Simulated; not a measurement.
**Equation of state of LaBi**

```
CELL_PARAMETERS angstrom
0.00000 3.32976 3.32976
3.32976 0.00000 3.32976
3.32976 3.32976 0.00000
ATOMIC_POSITIONS crystal
La 0.00000 0.00000 0.00000
Bi 0.50000 0.50000 0.50000
```

The structure comes from a relaxation in the same program, started in the rocksalt type, and has space group Fm-3m. Whether it is a known phase or the ground state wasn't checked.

No spin–orbit coupling, which matters for the heavy atoms here.

Methods: DFT, PBE, all-electron LAPW, scalar-relativistic; DFT, PBE, PAW with the program's default frozen-core files, scalar-relativistic.

For LAPW: a Γ-centred 11×11×11 k mesh, Fermi–Dirac smearing of 0.05 eV, basis error target 1 meV/atom, no spin polarisation. PAW takes a cutoff of 420 eV at this cell. The runs share mesh, smearing and spin set-up. Plane-wave (PAW) pressures include the program's estimate of the Pulay term.

The cell above is scaled evenly, with fractional coordinates and shape held.

Question: Estimate the equilibrium volume and bulk modulus that all-electron LAPW gives for this fixed shape.

Answer: V0 = 36.95 Å³/atom, B0 = 47 GPa, B0′ = 4.3, from a third-order Birch–Murnaghan fit to these pressures:
| V/V(cell) | V (Å³/atom) | P, LAPW (GPa) | P, PAW (GPa) | free energy over the lowest listed, PAW (meV/atom) |
| --- | --- | --- | --- | --- |
| 0.9405 | 34.721 | 3.36 | 3.34 | 21.8 |
| 0.9800 | 36.180 | 1.04 | 1.02 | 2.4 |
| 1.0000 | 36.918 | 0.04 | 0.02 | 0.0 |
| 1.0200 | 37.656 | -0.86 | -0.88 | 2.0 |
| 1.0600 | 39.133 | -2.40 | -2.41 | 17.4 |

PAW's V0 lies -0.04 % from the all-electron value and its B0 0.0 %. Symmetry fixes shape and coordinates here, so this is the relaxed modulus.

Cost: 10 timed runs behind this (inputs of 2 atoms) needed 3.9 to 16 s of wall time each (median 11 s), on one thread of Intel Xeon 6975P-C (Granite Rapids). Launch command: `dft run input.yaml --threads 1 --pin off --max-ram 2048MiB --backend cpu --events-out ev --progress --plain --runs-dir out`. The hosts were shared with other jobs. The program was a development build.
